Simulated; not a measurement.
input.yaml

```yaml
crystal:
  lattice:
    - [5.4546282115, 0.0, 0.0]
    - [0.0, 5.4546282115, 0.0]
    - [0.0, 0.0, 5.4546282115]
  atoms:
    - { symbol: Ge, position: [1.0, 0.0, 0.0] }
    - { symbol: Ge, position: [0.5, 0.5, 0.5] }
    - { symbol: Ge, position: [0.25, 1.0, 0.5] }
    - { symbol: Ge, position: [0.75, 1.0, 0.5] }
    - { symbol: Ge, position: [0.5, 0.25, 1.0] }
    - { symbol: Ge, position: [0.5, 0.75, 0.0] }
    - { symbol: Ge, position: [0.0, 0.5, 0.25] }
    - { symbol: Ge, position: [0.0, 0.5, 0.75] }
hamiltonian:
  xc: revpbe
  pseudopotentials:
    kind: paw
    paw:
      Ge: "pseudopotentials/Ge.paw"
basis:
  ecutwfc: 420
  fft_grid_basis: typed
kpoints:
  mp_grid: { grid: [6, 6, 6], shift: [0, 0, 0] }
magnetization:
  spin_polarized: false
scf:
  occupations: { method: fermi_dirac, width: 0.1 }
output:
  write_density: true
  write_potential: true
  elf: true
  volumetric_format: npy
```

Output

```
Engine: dft, aarch64-unknown-linux-gnu
Pseudopotentials: kind: paw
Pseudopotential: Ge, paw, valence charge 14, recommended cutoff 420 eV (normal) 
Functional definition: revPBE
  parameter kappa = 1.245
  parameter beta = 0.06672455060314922
  exchange = pbe_x(kappa = kappa, mu = beta*pi^2/3)
  correlation = pbe_c(beta = beta)
Crystal: 8 atoms, lattice volume = 162.291 Å³
Basis set: ecut = 420 eV, 3191 PW (Γ)
Bands: 68, of which v1, the nominal top of the filled ones, is band 56 counted from 1 (55 counted from 0)
Symmetry: 48 space group operations
Space group: Pm-3n (ITA 223), of the structure as read, at distance tolerance 5.5e-5 Å
k-points: 20 of 216
Non-local potential: Ge, projectors of the file, l = 0: 2, l = 1: 2, l = 2: 3, l = 3: 1
PAW form: soft (Blöchl's): semilocal exchange-correlation on the pseudo side does not see the compensation charge
PAW frozen core: Ge, regenerated for the run's functional, and the local potential with it (the file was generated under x = pbe(κ = 0.804, μ = 0.2195149727645171), c = pbe(β = 0.06672455060314922))
PAW one-centre angular grid: Ge, 590 points (default); XC on 64 Gauss nodes
Initial density: superposition of atomic densities (neutral atoms: chi_scale 0, normalization atom), corrected by the library's trained network
Initial wavefunctions: pseudopotential atomic-orbital guess
Functional: x = revpbe(κ = 1.245, μ = 0.2195149727645171), c = pbe(β = 0.06672455060314922)
SCF iter   1: F=—  HF=-34389.400492 eV  |F-HF|=—  |Δ(HF+E_count)|=         —  Δρ=2.19e-3  dr2=3.32e-3  ethr=1.77e-3  ⟨swp⟩=6.0  Hψ=4750  notcnv=0  defer=4
SCF iter   2: F=—  HF=-34389.396931 eV  |F-HF|=—  |Δ(HF+E_count)|=   3.56e-3  Δρ=8.89e-4  dr2=1.35e-3  ethr=2.96e-6  ⟨swp⟩=2.0  Hψ=2428  notcnv=0  defer=4
SCF iter   3: F=—  HF=-34389.396765 eV  |F-HF|=—  |Δ(HF+E_count)|=   1.66e-4  Δρ=6.07e-4  dr2=5.86e-4  ethr=1.21e-6  ⟨swp⟩=2.0  Hψ=2457  notcnv=0  defer=4
SCF iter   4: F=—  HF=-34389.396686 eV  |F-HF|=—  |Δ(HF+E_count)|=   7.88e-5  Δρ=2.94e-4  dr2=1.17e-4  ethr=5.23e-7  ⟨swp⟩=1.1  Hψ=1341  notcnv=0  defer=4
SCF iter   5: F=—  HF=-34389.396672 eV  |F-HF|=—  |Δ(HF+E_count)|=   1.42e-5  Δρ=7.53e-5  dr2=5.82e-6  ethr=1.05e-7  ⟨swp⟩=2.0  Hψ=1576  notcnv=0  defer=4
SCF iter   6: F=—  HF=-34389.396675 eV  |F-HF|=—  |Δ(HF+E_count)|=   3.31e-6  Δρ=2.00e-5  dr2=3.92e-7  ethr=5.20e-9  ⟨swp⟩=2.0  Hψ=1701  notcnv=0  defer=4
SCF iter   7: F=-34389.396675 eV  HF=-34389.396675 eV  |F-HF|=1.43e-8  |Δ(HF+E_count)|=   7.79e-9  Δρ=3.86e-6  dr2=1.88e-8  ethr=8.93e-11  ⟨swp⟩=4.8  Hψ=3252  notcnv=0
SCF 1 converged in 7 iterations: F = -34389.396675 eV  dr2 = 1.88e-8
SCF converged after 7 iterations
Free energy (F): -34389.396675 eV
Harris-Foulkes:  -34389.396675 eV  (|F-HF|=1.43e-8)
Internal energy: -34389.254988 eV  (E = F + TS)
E sigma→0 (E₀):  -34389.325831 eV
Entropy (-TS):   -0.141687 eV (-17.711 meV/atom)
Fermi energy:    10.178153 eV
--- Per-component energies (eV) ---
  E_band       = -1006.004332
  E_kinetic    = 873.647198
  E_local      = -17527.885178  (includes V_loc(G=0)·N_el)
  E_nonlocal   = 3314.104983
  E_hartree    = 7638.872933
  E_xc         = -601.838200
  E_vxc        = -510.605713  (∫ρ·V_xc dr)
  E_paw        = -16156.627397  (= ΣΔE_a)
  E_vpaw       = -2433.027857  (= ΣTr[D̂ρ^β])
  E_aug_tail   = 0.003203  (compensation charges beyond the density's cutoff)
  E_ewald      = -11928.488148
  E_core_change = -1.044383  (= ΣΔE_core)
  E_smearing   = -0.141687  (= −TS)
  E_closure    = -0.000000  (closes the sum)
  Σ components = -34389.396675   (vs F -34389.396675, Δ=0.00e0)
--- Band table (eV; the first three rows and the last of 20) ---
  k-point 0: bands = ["-14.6781", "-14.6738", "-14.6738", "-14.6208", "-14.6208", "-14.6208", "-14.6091", "-14.6091", "-14.6089", "-14.6018", "-14.6018", "-14.6018", "-14.5958", "-14.5958", "-14.5958", "-14.5933", "-14.5774", "-14.5774", "-14.5774", "-14.5693", "-14.5693", "-14.5430", "-14.5430", "-14.5430", "-14.5420", "-14.5420", "-14.5420", "-14.4993", "-14.4993", "-14.4860", "-14.4860", "-14.4860", "-14.4854", "-14.4854", "-14.4854", "-14.4831", "-14.4831", "-14.4772", "-14.4772", "-14.4772", "-2.4742", "1.4968", "1.4968", "1.7756", "3.2876", "3.2876", "3.2876", "5.0420", "6.8683", "6.8683", "7.1340", "7.1340", "7.1340", "8.4592", "8.4592", "8.4592", "9.7698", "9.7698", "9.7698", "10.0186", "13.0083", "13.0083", "13.0083", "13.3942", "13.3942", "13.3942", "16.0606", "16.0606"]
  k-point 1: bands = ["-14.6767", "-14.6739", "-14.6619", "-14.6228", "-14.6183", "-14.6183", "-14.6078", "-14.6077", "-14.6073", "-14.6047", "-14.6038", "-14.6038", "-14.5961", "-14.5929", "-14.5929", "-14.5918", "-14.5804", "-14.5785", "-14.5785", "-14.5704", "-14.5699", "-14.5461", "-14.5461", "-14.5426", "-14.5417", "-14.5403", "-14.5403", "-14.4983", "-14.4970", "-14.4900", "-14.4897", "-14.4897", "-14.4869", "-14.4869", "-14.4859", "-14.4854", "-14.4843", "-14.4819", "-14.4731", "-14.4731", "-2.3377", "0.7861", "1.6178", "1.8055", "3.3949", "3.3949", "3.8626", "4.6529", "6.1743", "6.7165", "6.7844", "6.7844", "8.1265", "8.1265", "8.3461", "9.3868", "9.8033", "9.8997", "10.6984", "10.6984", "11.9736", "11.9736", "12.5672", "13.9738", "14.4704", "14.6817", "14.6817", "16.1264"]
  k-point 2: bands = ["-14.6758", "-14.6743", "-14.6272", "-14.6243", "-14.6137", "-14.6137", "-14.6118", "-14.6066", "-14.6066", "-14.6046", "-14.6042", "-14.6028", "-14.5975", "-14.5907", "-14.5863", "-14.5861", "-14.5861", "-14.5790", "-14.5790", "-14.5722", "-14.5714", "-14.5563", "-14.5563", "-14.5418", "-14.5411", "-14.5364", "-14.5364", "-14.5265", "-14.4956", "-14.4943", "-14.4943", "-14.4903", "-14.4894", "-14.4894", "-14.4872", "-14.4857", "-14.4854", "-14.4809", "-14.4679", "-14.4679", "-1.9288", "-0.3234", "1.9628", "2.1285", "3.5981", "3.6708", "3.6708", "3.8351", "5.9968", "5.9968", "6.9173", "7.2152", "8.1883", "8.1883", "8.2950", "10.2845", "10.6865", "10.6865", "10.9907", "11.1360", "11.7160", "11.9112", "12.6733", "12.6733", "14.5496", "15.7477", "15.8067", "15.8067"]
  k-point 19: bands = ["-14.6056", "-14.6056", "-14.6056", "-14.6056", "-14.6056", "-14.6056", "-14.5936", "-14.5936", "-14.5936", "-14.5936", "-14.5936", "-14.5936", "-14.5929", "-14.5929", "-14.5929", "-14.5929", "-14.5703", "-14.5703", "-14.5703", "-14.5703", "-14.5703", "-14.5703", "-14.5650", "-14.5650", "-14.5650", "-14.5650", "-14.5650", "-14.5650", "-14.5648", "-14.5648", "-14.4845", "-14.4845", "-14.4845", "-14.4845", "-14.4845", "-14.4845", "-14.4801", "-14.4801", "-14.4801", "-14.4801", "1.1318", "1.1318", "1.1318", "1.1318", "1.1318", "1.1318", "1.2347", "1.2347", "10.2423", "10.2423", "10.2423", "10.2423", "10.2423", "10.2423", "10.7834", "10.7834", "12.0561", "12.0561", "12.0561", "12.0561", "12.0561", "12.0561", "12.1001", "12.1001", "12.1001", "12.1001", "12.7469", "12.7469"]
```

Launched by

```sh
dft run input.yaml --threads 4 --pin off --max-ram 8192MiB --backend cpu --events-out ev --progress --plain --runs-dir out
```

On 4 threads of Arm Neoverse V1 (shared host) this took about 4.1 s of wall time and 15 s of CPU time, with 0.61 GiB at the peak.
